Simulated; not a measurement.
# In4Bi3Sb (ordering on zincblende) by several functionals

All numbers come from an electronic-structure code. The cell comes from a prototype generator: it can be a known phase or a hypothetical one. No magnetic order is allowed.

Structure: In4Bi3Sb as one 8-atom ordering (I-42m) on the zincblende lattice, at its r2SCAN minimum. Around Sb lie 4 In at 2.86 Å; around In lie 1 Sb at 2.86 Å and 3 Bi at 2.92–2.93 Å; around Bi lie 4 In at 2.92 Å; around Bi lie 4 In at 2.93 Å.

Space group I-42m (No. 121). a = 6.705 Å, b = 6.705 Å, c = 13.417 Å, α = 90.00°, β = 90.00°, γ = 90.00°
```tsv
atom	site	symmetry	x	y	z
Sb	2a	-42m	0.0000	0.0000	0.0000
In	8i	..m	0.2545	0.2545	0.3767
Bi	4d	-4..	0.5000	0.0000	0.2500
Bi	2b	-42m	0.5000	0.5000	0.0000
```

Relaxed lattice by functional, symmetry kept:
```tsv
functional	k mesh	a (Å)	c (Å)	volume (Å³/atom)
PBE	6×6×6	6.795	13.604	39.26
r2SCAN	6×6×6	6.705	13.417	37.70
```

Band edges at fixed r2SCAN geometry:

| level | k mesh | gap (eV) | kind | edges | least direct gap (eV) |
| --- | --- | --- | --- | --- | --- |
| PBE | 6×6×6 | none (overlap 0.10) | – | – | – |
| PBE+SOC | 6×6×6 | none (overlap 0.59) | – | – | – |
| r2SCAN | 6×6×6 | 0 | – | – | – |

All runs use a smearing of 0.02 eV.
Wave cutoffs: 420 eV, 500 eV (r2SCAN).

r2SCAN gives a gap of zero: filled and empty bands touch at Γ. With PBE+SOC the bands overlap by 0.59 eV (counted from 1, band 112 peaks at Γ and band 113 bottoms out at X): no gap.

No level opens a gap, but no hybrid is among them, and semilocal functionals can close a real gap.

Only the levels marked +SOC include spin-orbit coupling.

Overlapping bands make a metal at that level, for which these meshes are coarse; small forces, stresses and energy differences are uncertain.

Time and hardware: 5 timed runs behind this (inputs of 8 atoms) took 26 s to 3.1 min of wall time each (median 53 s), on 2 threads of AMD EPYC 7R13 (Zen 3), plus one NVIDIA H100 GPU for one of the runs. Of these: r2SCAN single point, 52 s on 2 threads; PBE band structure, 53 s on 2 threads; PBE relaxation, 1.8 min on 2 threads; r2SCAN relaxation, 3.1 min on 2 threads. The times give a sense of scale, and aren't a controlled comparison. The hosts were shared, so the times are rough. The program was a development build.
